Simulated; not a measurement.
Theory: DFT PBE, scalar-relativistic, plane waves, PAW. All cells share a 420 eV cutoff and Γ-centred k meshes spaced at most about 0.3 Å⁻¹ (about 0.25 or finer for metals, 2π included). Collinear spin in cells that started with moments and kept them past the coarse steps, no spin elsewhere.

Temperature and zero-point effects are left out.

Two forms of GeMo were relaxed alike.

A. (no spin)

```
Ge Mo
1.0
     1.49449    0.86284    4.06916
    -1.49449    0.86284    4.06916
     0.00000   -1.72569    4.06916
Ge Mo
1 1
Direct
  0.50000 0.50000 0.50000
  0.00000 0.00000 0.00000
```

B. (site moments under 0.1 μB)

```
Ge Mo
1.0
     3.12618    0.00000    0.00000
     0.00000    3.12618    0.00000
     0.00000    0.00000    3.12618
Ge Mo
1 1
Direct
  0.50000 0.50000 0.50000
  0.00000 0.00000 0.00000
```

Question: Which would you expect to be lower, and how large is the difference?

Answer: B is lower, by 35 meV/atom. A has the CuPt (L1_1) type, space group R-3m (No. 166), 15.7 Å³/atom and no gap on its mesh; B has the caesium chloride type, space group Pm-3m (No. 221), 15.3 Å³/atom and no gap. Counting Ge atoms around Mo (those within 1.25 times the shortest such distance or 1.15 times the sum of covalent radii), A has Mo 6 and B has Mo 8. The denser one is the lower, and pressure would at first widen the difference. Even the lower one lies +0.13 eV/atom against the reference forms of the elements (uncorrected), so neither is stable at this level. Both come from invented guesses. A third cell relaxed alike, in P-6m2, lies 180 meV/atom below the lower of the two.

Cells relaxed within their symmetry can be saddle points.

Run times: 3 of the runs behind this (PBE cell relaxation; inputs of 2 atoms) took 24 to 72 s of wall time each, on one thread of AMD EPYC 9R45 (Zen 5). Launch command: `dft run input.yaml --threads 1 --pin off --max-ram 2560MiB --backend cpu --events-out ev --progress --plain --runs-dir out`. The hosts were shared, so the times are rough. The program was a development build.
